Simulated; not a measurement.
## The perfect zigzag MoS2 nanoribbon (N = 3, bare edges)

Wanted: the relaxed geometry and the bands of the zigzag MoS2 nanoribbon (N = 3, bare edges).

Main program and level: unnamed code; DFT PBE, plane waves, PAW; relaxation of a wire's period, in the first sound run; inputs show where later runs differ.

Report form: the programs' logs are mostly left out.

## Step 1: Set-up

The cell holds 9 atoms: 3 Mo and 6 S. Cell: a = 13.426 Å, b = 10.120 Å, c = 3.180 Å, α = 90.0°, β = 90.0°, γ = 90.0°. Vacuum lies along a and b. The structure's axis is c.

## Step 2: Relaxation of atoms and period

Band widths follow the bond lengths, so the wire is relaxed first. The atoms and the third cell vector are free; the box across stays fixed as vacuum. Moments are seeded so that a magnetic state can form if it lies lower. A Fermi-Dirac smearing is set since the result may be a metal. The pressure printed is a third of the stress's trace over the whole box, vacuum included; only the stress along the axis is relaxed.

The input, input.yaml:

```yaml
crystal:
  lattice:
    - [13.426, 0.0, 0.0]
    - [0.0, 10.12, 0.0]
    - [0.0, 0.0, 3.18]
  atoms:
    - { symbol: Mo, position: [0.260688217, 0.5, 0.0], spin: 0.6 }
    - { symbol: S, position: [0.534183503, 0.654150198, 0.0] }
    - { symbol: S, position: [0.534183503, 0.345849802, 0.0] }
    - { symbol: Mo, position: [0.670931146, 0.5, 0.0], spin: 0.6 }
    - { symbol: S, position: [0.329062038, 0.654150198, 0.5] }
    - { symbol: S, position: [0.329062038, 0.345849802, 0.5] }
    - { symbol: Mo, position: [0.465809682, 0.5, 0.5] }
    - { symbol: S, position: [0.739304968, 0.654150198, 0.5] }
    - { symbol: S, position: [0.739304968, 0.345849802, 0.5] }
magnetization:
  spin_polarized: true
kpoints:
  mp_grid: { grid: [1, 1, 26] }
scf:
  occupations: { method: fermi_dirac, width: 0.05 }
hamiltonian:
  xc: pbe
relax:
  cell: { fix: [a, b, alpha, beta, gamma] }
  max_steps: 60
```

Started as:

```sh
$ dft run input.yaml --threads 4 --pin off --max-ram 16384MiB --backend cpu --events-out ev --progress --plain --runs-dir out
```

Wall time 1.9 min (4 threads of Intel Xeon Platinum 8375C at 2.90GHz (Ice Lake), shared host); peak memory 1.2 GiB.

Relaxation path:

```
step  energy less that of the first step (eV)  largest force component (eV/Å)  pressure (GPa)  volume (Å³)
   1                                   0.0000                          1.5257           -1.09       432.07
   2                                  -0.1279                          1.0529            0.49       419.35
   3                                  -0.1777                          0.2808            0.03       423.86
   4                                  -0.1856                          0.0900           -0.12       423.02
   5                                  -0.1861                          0.2797           -0.19       421.64
   6                                  -0.1909                          0.0367           -0.05       421.88
   7                                  -0.1910                          0.0082           -0.01       422.00
  8*                                  -0.1907                          0.0083           -0.01       422.00
```

Relaxation steps marked * repeat the geometry before them on a plane-wave basis chosen anew for their cell, so energy and pressure can jump there.

The run keeps the 4 symmetry operations that it works with, so distortions that break them were not tested.

```
cell as run  before  after  change
      c (Å)   3.180  3.106  -2.3 %
```

The atoms that moved most (Å, along periodic axes as changes of fractional coordinates times the final cell, across vacuum about the mean position):

```
atom      dx      dy     dz  length
  S5  -0.080   0.036  0.000   0.088
  S6  -0.080  -0.036  0.000   0.088
  S9   0.069   0.039  0.000   0.079
  S8   0.069  -0.039  0.000   0.079
 Mo1   0.057   0.000  0.000   0.057
 Mo7  -0.039   0.000  0.000   0.039
 Mo4   0.016   0.000  0.000   0.016
  S2  -0.005   0.001  0.000   0.006
```

This step gave:

- energy at zero smearing: -20284.1655 eV
- total moment: -1.062 μB
- absolute moment: 1.234 μB
- cell length along the wire: 3.106 Å

Site moment by atom:

```csv
atom,site moment (μB)
Mo1,-0.354
S2,-0.006
S3,-0.006
Mo4,0.029
S5,0.000
S6,0.000
Mo7,-0.070
S8,-0.098
S9,-0.098
```

The cell's length comes to 3.106 Å with an absolute moment of 1.23 μB a cell.

## Step 3: The wire at its relaxed period

This step: DFT PBE, plane waves, PAW; channels and complex bands of a perfect wire.

At the relaxed period the Bloch states of the perfect wire are found at each energy: those that move forward count the open channels, and those that decay describe how a disturbance dies away inside the wire itself. An energy step of 0.035 eV is under the 0.039 eV that the program asks for its thermal average at 300 K.

The input, input.yaml:

```yaml
crystal:
  lattice:
    - [13.426, 0.0, 0.0]
    - [0.0, 10.12, 0.0]
    - [0.0, 0.0, 3.1058507212]
  atoms:
    - { symbol: Mo, position: [0.264940887, 0.5, 0.0], spin: -0.35 }
    - { symbol: S, position: [0.533776267, 0.654227374, 0.0] }
    - { symbol: S, position: [0.533776267, 0.345772626, 0.0] }
    - { symbol: Mo, position: [0.672153143, 0.5, 0.0] }
    - { symbol: S, position: [0.32309511, 0.657692594, 0.5] }
    - { symbol: S, position: [0.32309511, 0.342307406, 0.5] }
    - { symbol: Mo, position: [0.462876086, 0.5, 0.5], spin: -0.07 }
    - { symbol: S, position: [0.744408597, 0.650257216, 0.5], spin: -0.1 }
    - { symbol: S, position: [0.744408597, 0.349742784, 0.5], spin: -0.1 }
magnetization:
  spin_polarized: true
kpoints:
  mp_grid: { grid: [1, 1, 26] }
  band_path: { path: ["Γ", Z], npoints: 50 }
scf:
  occupations: { method: fermi_dirac, width: 0.05 }
hamiltonian:
  xc: pbe
output:
  transmission:
    e_range: [-2, 2]
    de: 0.035
    kmesh: [1, 1]
    reduced_basis: true
    leads: [[0, 0]]
  dos: { e_range: [-5, 4] }
  write_potential: true
  write_density: true
  volumetric_format: npy
  elf: true
```

Run time: 8.8 min. Hardware: 4 threads; peak memory 3.2 GiB; 32 min of CPU time.

This step gave:

* energy at zero smearing: -20284.1656 eV
* channels at the energy nearest the Fermi level, spin up: 2
* channels at the energy nearest the Fermi level, spin down: 2
* conductance of the lead as this run defines it: 2.052 G₀
* band gap: 0 eV

The open channels of the lead by energy, zero at the Fermi level:

```
energy (eV)  spin up  spin down
     -2.000        5          5
     -1.790        4          3
     -1.615        3          5
     -1.405        6          7
     -1.195        5          1
     -0.985        1          3
     -0.810        2          1
     -0.600        1          3
     -0.390        1          3
     -0.215        3          3
     -0.005        2          2
      0.205        3          3
      0.415        3          4
      0.590        4          2
      0.800        2          2
      1.010        2          2
      1.185        2          1
      1.395        2          1
      1.605        1          2
      1.815        3          2
```

Spin up; the slowest values at each energy, most degenerate partners merged, listed up to 1.5 1/Å. The Im kz of the slowest decaying states by energy, zero at the Fermi level:

| energy (eV) | decay 1 (Å⁻¹) | decay 2 (Å⁻¹) | decay 3 (Å⁻¹) | decay 4 (Å⁻¹) |
| --- | --- | --- | --- | --- |
| -2.000 | 0.0271 | 0.0843 | 0.111 | 0.231 |
| -1.790 | 0.0561 | 0.109 | 0.166 | 0.239 |
| -1.615 | 0.0582 | 0.0855 | 0.0892 | 0.220 |
| -1.405 | 0.108 | 0.272 | 0.285 | 0.285 |
| -1.195 | 0.117 | 0.230 | 0.281 | 0.311 |
| -0.985 | 0.0704 | 0.0926 | 0.161 | 0.239 |
| -0.810 | 0.0618 | 0.127 | 0.208 | 0.278 |
| -0.600 | 0.0669 | 0.167 | 0.248 | 0.249 |
| -0.390 | 0.0262 | 0.206 | 0.224 | 0.264 |
| -0.215 | 0.0840 | 0.141 | 0.285 | 0.291 |
| -0.005 | 0.0809 | 0.140 | 0.214 | 0.264 |
| 0.205 | 0.108 | 0.217 | 0.317 | 0.318 |
| 0.415 | 0.166 | 0.225 | 0.281 | 0.292 |
| 0.590 | 0.245 | 0.313 | 0.331 | 0.340 |
| 0.800 | 0.0578 | 0.291 | 0.316 | 0.328 |
| 1.010 | 0.214 | 0.311 | 0.316 | 0.318 |
| 1.185 | 0.264 | 0.290 | 0.309 | 0.317 |
| 1.395 | 0.252 | 0.274 | 0.295 | 0.298 |
| 1.605 | 0.123 | 0.173 | 0.194 | 0.232 |
| 1.815 | 0.160 | 0.215 | 0.236 | 0.249 |

Spin down; the slowest values at each energy, most degenerate partners merged, listed up to 1.5 1/Å. Table of Im kz of the slowest decaying states by energy, zero at the Fermi level:

```
energy (eV)  decay 1 (Å⁻¹)  decay 2 (Å⁻¹)  decay 3 (Å⁻¹)  decay 4 (Å⁻¹)
    -2.0000         0.0934          0.103          0.139          0.234
    -1.7550         0.0567         0.0609         0.0770          0.208
    -1.5100         0.0802          0.270          0.280          0.282
    -1.2650         0.0253          0.153          0.235          0.256
    -0.9850          0.142          0.173          0.241          0.260
    -0.7400         0.0956          0.129          0.200          0.229
    -0.4950         0.0687          0.109          0.131          0.213
    -0.2500          0.122          0.186          0.255          0.277
    -0.0050          0.104          0.169          0.220          0.244
     0.2400          0.286          0.291          0.322          0.336
     0.4850          0.113          0.311          0.315          0.332
     0.7650          0.240          0.324          0.328          0.335
     1.0100          0.285          0.309          0.320          0.329
     1.2550          0.147          0.266          0.278          0.303
     1.5000         0.0403          0.226          0.231          0.237
     1.7450          0.151          0.163          0.195          0.250
```

Electronic bands along the path, in eV, zero at the Fermi level:

| point | up 38 | up 39 | up 40 | up 41 | down 38 | down 39 | down 40 | down 41 |
| --- | --- | --- | --- | --- | --- | --- | --- | --- |
| Γ | -0.51 | -0.16 | 0.06 | 0.36 | -0.59 | -0.38 | -0.30 | -0.14 |
| halfway | -0.46 | -0.20 | 0.71 | 0.77 | -0.65 | -0.45 | 0.30 | 0.42 |
| Z | 0.17 | 0.17 | 0.29 | 0.56 | -0.13 | -0.11 | 0.13 | 0.21 |

Spin density in the ca plane at fractional y = 0.342, with atoms of S within 0.2 Å of it.

Ten even steps from '0' (-3.22 × 1e-2 e/Å³) to '9' (0.72 × 1e-2 e/Å³), each cell a mean:
```
8888888888888888
8888888888888888
8888888878888888
8887777666777788
8887764323467788
8888776555677888
8887652101256788
8887652000256788
8888776666677888
8888888777888888
7777788888887777
8877777777777778
8887777777777788
8888777777777888
8888876555678888
8889998656899988
8889999878999988
8888887777788888
7777777777777777
6667777777777766
7777777777777777
7777777777777777
8888888888888888
8888888888888888
```
Columns run along c (3.1 Å), rows up along a (13.4 Å). Atoms in or near the plane, at fractional coordinates: S at (0.00, 0.53), S at (0.50, 0.32), S at (0.50, 0.74).

Electrostatic potential energy in the ca plane at fractional y = 0.342, with atoms of S within 0.2 Å of it. With pseudopotentials it is smooth inside the atoms' cores, unlike the true potential.

Ten even steps from '_' (-37 eV) to '@' (6 eV), each cell a mean:
```
@@@@@@@@@@@@@@@@@@@@@@@@@@@@@@@@
@@@@@@@@@@@@@@@@@@@@@@@@@@@@@@@@
@@@@@@@@@@@@@@@@@@@@@@@@@@@@@@@@
@@@@@@@@@@@@@@@@@@@@@@@@@@@@@@@@
@@@@@@@@%%##**++==++**##%%@@@@@@
@@@@@@%%++..____..____..++%%@@@@
@@@@%%%%++::____..____::++%%%%@@
@@@@@@@@%%##**++++++**##%%@@@@@@
@@@@@@@@@@@@@@@@@@@@@@@@@@@@@@@@
++++**##%%@@@@@@@@@@@@@@%%##**++
..____..++##%%@@@@@@%%##++..____
..____..++##%%@@@@@@%%##++..____
==++**##%%%%@@@@@@@@@@%%%%##**++
@@@@@@@@@@@@@@@@@@@@@@@@@@@@@@@@
@@@@@@@@%%##**++++++**##%%@@@@@@
@@@@%%##++..____..____..++##%%@@
@@@@%%##==..____..____..==##%%@@
@@@@%%%%%%##++======++##%%%%%%@@
@@@@@@@@@@@@@@@@@@@@@@@@@@@@@@@@
@@@@@@@@@@@@@@@@@@@@@@@@@@@@@@@@
@@@@@@@@@@@@@@@@@@@@@@@@@@@@@@@@
@@@@@@@@@@@@@@@@@@@@@@@@@@@@@@@@
@@@@@@@@@@@@@@@@@@@@@@@@@@@@@@@@
@@@@@@@@@@@@@@@@@@@@@@@@@@@@@@@@
```
Columns run along c (3.1 Å; values clipped at the 3rd and 97th percentile), rows up along a (13.4 Å). Atoms in or near the plane, at fractional coordinates: S at (0.00, 0.53), S at (0.50, 0.32), S at (0.50, 0.74).

ELF in the ca plane at fractional y = 0.342, with atoms of S within 0.2 Å of it. It is the smooth field of the valence electrons, not physical close to the nuclei.

Ten even steps from '_' (0.00) to '@' (0.89), each cell a mean:
```
________________________________
________________..______________
________..----======----..______
____..--++##%%%%%%%%%%##++--..__
__..--**%%@@@@@@@@@@@@@@%%**--..
..::++%%@@%%**==--==**%%@@%%++::
..--++%%@@%%**==--==**%%@@%%++--
..::--++**%%%%%%%%%%%%%%**++--::
====--::::::::------::::::::--==
@@@@%%##**==..______..==**##%%@@
--==**%%%%##++::..::++##%%%%**==
::--**@@@@%%**--..--**%%@@@@**--
%%%%%%%%##++--::..::--++##%%%%%%
----::::::::----==----::::::::--
____..--**##%%@@@@@@%%##**--..__
..::++##%%%%**==--==**%%%%##++::
::--**%%@@%%**--::--**%%@@%%**--
::::==**%%@@@@@@%%@@@@@@%%**==::
......::==++**********++==::....
________....::::::::::....______
____________..........__________
________________________________
________________________________
________________________________
```
Columns run along c (3.1 Å), rows up along a (13.4 Å). Atoms in or near the plane, at fractional coordinates: S at (0.00, 0.53), S at (0.50, 0.32), S at (0.50, 0.74).

By hand: the program gives 1.1699 × 10^14 S/m² over the cell's cross-section of 135.87 Å² = 1.359 × 10^-18 m², so one cell conducts 1.590 × 10^-4 S. Divided by G0 = 2e²/h = 7.748 × 10^-5 S this is 2.05 G0, a resistance of 6.29 kΩ.

At the computed energy nearest the Fermi level there are 2 spin-up and 2 spin-down channels, and the thermal average gives 2.05 G₀.

## Step 4: Levels at the same atoms, level LDA, cutoff 420 eV

This step: DFT LDA, plane waves, PAW; bands of a perfect wire at the PBE geometry.

The atoms stay at the PBE geometry and the functional changes. At fixed atoms LDA and the gradient-corrected functionals usually give like bands; this run checks that. Against the first PBE run of this kind, the mesh along the wire has 20 points against 26.

Edit input.yaml of step 3 so:

```diff
@@ -18,3 +18,3 @@
 kpoints:
-  mp_grid: { grid: [1, 1, 26] }
+  mp_grid: { grid: [1, 1, 20] }
   band_path: { path: ["Γ", Z], npoints: 50 }
@@ -23,14 +23,2 @@
 hamiltonian:
-  xc: pbe
-output:
-  transmission:
-    e_range: [-2, 2]
-    de: 0.035
-    kmesh: [1, 1]
-    reduced_basis: true
-    leads: [[0, 0]]
-  dos: { e_range: [-5, 4] }
-  write_potential: true
-  write_density: true
-  volumetric_format: npy
-  elf: true
+  xc: lda
```

Elapsed: 34 s, on 4 threads; peak memory 1.5 GiB.

This step gave:

| Quantity | Value |
| --- | --- |
| energy at zero smearing | -19749.1001 eV |
| total moment | -0.5175 μB |
| absolute moment | 0.5480 μB |

The electronic bands at the labelled points (eV, zero at the Fermi level):

```
  point  up 38  up 39  up 40  up 41  down 38  down 39  down 40  down 41
      Γ  -0.53  -0.23  -0.08   0.20    -0.56    -0.28    -0.20    -0.07
halfway  -0.51  -0.30   0.58   0.64    -0.61    -0.31     0.35     0.48
      Z   0.06   0.15   0.20   0.38    -0.01     0.06     0.15     0.19
```

Site moment by atom:

| atom | site moment (μB) |
| --- | --- |
| Mo1 | -0.205 |
| S2 | -0.004 |
| S3 | -0.004 |
| Mo4 | 0.000 |
| S5 | -0.005 |
| S6 | -0.005 |
| Mo7 | -0.047 |
| S8 | -0.001 |
| S9 | -0.001 |

Bands cross the Fermi level, as under PBE at the relaxed period, with an absolute moment of 0.55 μB a cell.

## Step 5: Levels at the same atoms, level PBEsol, cutoff 420 eV

This step: DFT PBEsol, plane waves, PAW; bands of a perfect wire at the PBE geometry.

Edit input.yaml of step 4 so:

```diff
@@ -23,2 +23,2 @@
 hamiltonian:
-  xc: lda
+  xc: pbesol
```

Wall time 37 s (4 threads); peak memory 1.5 GiB; 2.3 min of CPU time.

The electronic bands at the labelled points (eV, zero at the Fermi level):

```
  point  up 38  up 39  up 40  up 41  down 38  down 39  down 40  down 41
      Γ  -0.51  -0.16   0.05   0.40    -0.59    -0.36    -0.28    -0.13
halfway  -0.45  -0.21   0.73   0.77    -0.64    -0.41     0.30     0.42
      Z   0.16   0.16   0.30   0.54    -0.10    -0.06     0.12     0.19
```

Bands cross the Fermi level, as under PBE at the relaxed period, with an absolute moment of 1.16 μB a cell.

## Step 6: Another level of theory, level r2SCAN, cutoff 500 eV

This step: DFT r2SCAN, plane waves, PAW; bands of a perfect wire at the PBE geometry.

The atoms stay at the PBE geometry and the functional changes. r2SCAN also reads the kinetic-energy density; it often gives larger moments and wider gaps than PBE, at a higher cost. Against the first PBE run of this kind, the cutoff is 500 eV against 420 and the mesh along the wire has 20 points against 26.

Edit input.yaml of step 5 so:

```diff
@@ -23,2 +23,2 @@
 hamiltonian:
-  xc: pbesol
+  xc: r2scan
```

Run time: 1.9 min. Hardware: 4 threads; peak memory 2.3 GiB; 7 min of CPU time.

Bands cross the Fermi level, as under PBE at the relaxed period, with an absolute moment of 1.57 μB a cell.

## Step 7: Levels at the same atoms, level PBE, no spin, cutoff 420 eV

This step: DFT PBE, plane waves, PAW; bands of a perfect wire at the PBE geometry.

The same atoms without spin show what the magnetic order does to the bands. Against the first PBE run of this kind, the mesh along the wire has 20 points against 26.

The input, input.yaml:

```yaml
crystal:
  lattice:
    - [13.426, 0.0, 0.0]
    - [0.0, 10.12, 0.0]
    - [0.0, 0.0, 3.1058507212]
  atoms:
    - { symbol: Mo, position: [0.264940887, 0.5, 0.0] }
    - { symbol: S, position: [0.533776267, 0.654227374, 0.0] }
    - { symbol: S, position: [0.533776267, 0.345772626, 0.0] }
    - { symbol: Mo, position: [0.672153143, 0.5, 0.0] }
    - { symbol: S, position: [0.32309511, 0.657692594, 0.5] }
    - { symbol: S, position: [0.32309511, 0.342307406, 0.5] }
    - { symbol: Mo, position: [0.462876086, 0.5, 0.5] }
    - { symbol: S, position: [0.744408597, 0.650257216, 0.5] }
    - { symbol: S, position: [0.744408597, 0.349742784, 0.5] }
kpoints:
  mp_grid: { grid: [1, 1, 20] }
  band_path: { path: ["Γ", Z], npoints: 50 }
scf:
  occupations: { method: fermi_dirac, width: 0.05 }
hamiltonian:
  xc: pbe
```

Wall time 13 s (4 threads); peak memory 1.1 GiB; 49 s of CPU time.

Bands cross the Fermi level, as under PBE at the relaxed period.

## Step 8: With spin-orbit coupling

This step: DFT PBE, plane waves, fully relativistic PAW; bands of a perfect wire with spin-orbit coupling.

Spin-orbit coupling mixes the spins and splits bands that cross or touch without it, so it can open or close channels. Fully relativistic datasets take the place of the scalar ones. Against the first PBE run of this kind, the mesh along the wire has 17 points against 26.

The input, input.yaml:

```yaml
crystal:
  lattice:
    - [13.426, 0.0, 0.0]
    - [0.0, 10.12, 0.0]
    - [0.0, 0.0, 3.1058507212]
  atoms:
    - { symbol: Mo, position: [0.264940887, 0.5, 0.0], spin: 0.35, spin_axis: [0.0, 0.0, -1.0] }
    - { symbol: S, position: [0.533776267, 0.654227374, 0.0] }
    - { symbol: S, position: [0.533776267, 0.345772626, 0.0] }
    - { symbol: Mo, position: [0.672153143, 0.5, 0.0] }
    - { symbol: S, position: [0.32309511, 0.657692594, 0.5] }
    - { symbol: S, position: [0.32309511, 0.342307406, 0.5] }
    - { symbol: Mo, position: [0.462876086, 0.5, 0.5], spin: 0.07, spin_axis: [0.0, 0.0, -1.0] }
    - { symbol: S, position: [0.744408597, 0.650257216, 0.5], spin: 0.1, spin_axis: [0.0, 0.0, -1.0] }
    - { symbol: S, position: [0.744408597, 0.349742784, 0.5], spin: 0.1, spin_axis: [0.0, 0.0, -1.0] }
kpoints:
  mp_grid: { grid: [1, 1, 17] }
  band_path: { path: ["Γ", Z], npoints: 50 }
scf:
  occupations: { method: fermi_dirac, width: 0.05 }
hamiltonian:
  xc: pbe
  pseudopotentials: { kind: paw_fr }
magnetization:
  noncollinear: true
  spin_orbit: true
```

Wall time 2.8 min (4 threads); peak memory 3.5 GiB.

This step gave:

* energy at zero smearing: -20287.7063 eV
* total moment: 1.036 μB
* absolute moment: 1.205 μB

The electronic bands at the labelled points (eV, zero at the Fermi level):

| point | band 75 | band 76 | band 77 | band 78 | band 79 | band 80 | band 81 | band 82 |
| --- | --- | --- | --- | --- | --- | --- | --- | --- |
| Γ | -0.59 | -0.51 | -0.38 | -0.29 | -0.16 | -0.13 | 0.06 | 0.35 |
| halfway | -0.66 | -0.46 | -0.44 | -0.20 | 0.30 | 0.43 | 0.70 | 0.78 |
| Z | -0.12 | -0.11 | 0.13 | 0.17 | 0.17 | 0.22 | 0.29 | 0.55 |

Bands cross the Fermi level, as under PBE at the relaxed period, with an absolute moment of 1.21 μB a cell.

(Part 1 of 2 ends here.)

[Logs are printed without paths, hosts, clocks, repeated set-up lines and the standing remarks that a program may print on its own settings, such as how far it seeks lower states.]

[Hosts, paths, dates, database ids (printed as entryN), source tags and the programs' standing remarks are cut or masked in the printed files.]
